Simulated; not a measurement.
The calculation used an electronic-structure code, DFT PBE, scalar-relativistic, plane waves, PAW. Cutoff 420 eV, Γ-centred meshes of about 0.25 Å⁻¹ or finer for metals and 0.3 Å⁻¹ for insulators (2π included), Gaussian smearing. No spin polarisation.

All energies are static (0 K, no zero-point motion).

Two relaxed structures of Zr2ZnAs2:

A.

```
CELL_PARAMETERS angstrom
-1.83072 1.83072 8.95721
1.83072 -1.83072 8.95721
1.83072 1.83072 -8.95721
ATOMIC_POSITIONS crystal
Zr 0.69168 0.69168 0.00000
Zr 0.30832 0.30832 0.00000
Zn 0.00000 0.00000 0.00000
As 0.85359 0.85359 0.00000
As 0.14641 0.14641 0.00000
```

B.

```
CELL_PARAMETERS angstrom
4.74293 0.00000 0.00000
-2.37147 4.10750 0.00000
0.00000 0.00000 5.41702
ATOMIC_POSITIONS crystal
Zr 0.33333 0.66667 0.75832
Zr 0.66667 0.33333 0.24168
Zn 0.00000 0.00000 0.00000
As 0.33333 0.66667 0.26217
As 0.66667 0.33333 0.73783
```

Problem. Which would you expect to be lower, and how large is the difference?

Solution. A is lower, by 15 meV/atom. A has space group I4/mmm (No. 139), 24.0 Å³/atom and no gap on its mesh; B has space group P-3m1 (No. 164), 21.1 Å³/atom and no gap. Counting As atoms around Zn and Zr (those within 1.25 times the shortest such distance or 1.15 times the sum of covalent radii; the shortest distance is added where it is long for a bond), A has Zr 5, Zn 2 and B has Zr 5, Zn 6 from 3.1 Å. The lower one is the more open, so pressure narrows the difference. Both come from trial cells of a structure search, whose lowest cell (Ibam, 21.3 Å³/atom) lies 71 meV/atom below the lower of the two.

The k mesh leaves some 4 meV/atom of noise in the energy of each metallic cell. Trial moments fell under 0.15 μB along the way in I4/mmm and P-3m1; another start might hold them. Cells relaxed within their symmetry can be saddle points. Some types were kept out of the candidates beforehand, so the set may lack a known form.

Wall times, where recorded: PBE single point (2 runs, 5 atoms), 61 to 80 s each; PBE cell relaxation (3 runs, 5 to 10 atoms), 1.8 to 22 min each. They ran on one thread of AMD EPYC (Zen 3). Launch command: `dft run input.yaml --threads 1 --pin off --max-ram 2560MiB --backend cpu --events-out ev --progress --plain --runs-dir out`. The times give a sense of scale, and aren't a controlled comparison. The hosts were shared, and the program was a development build.
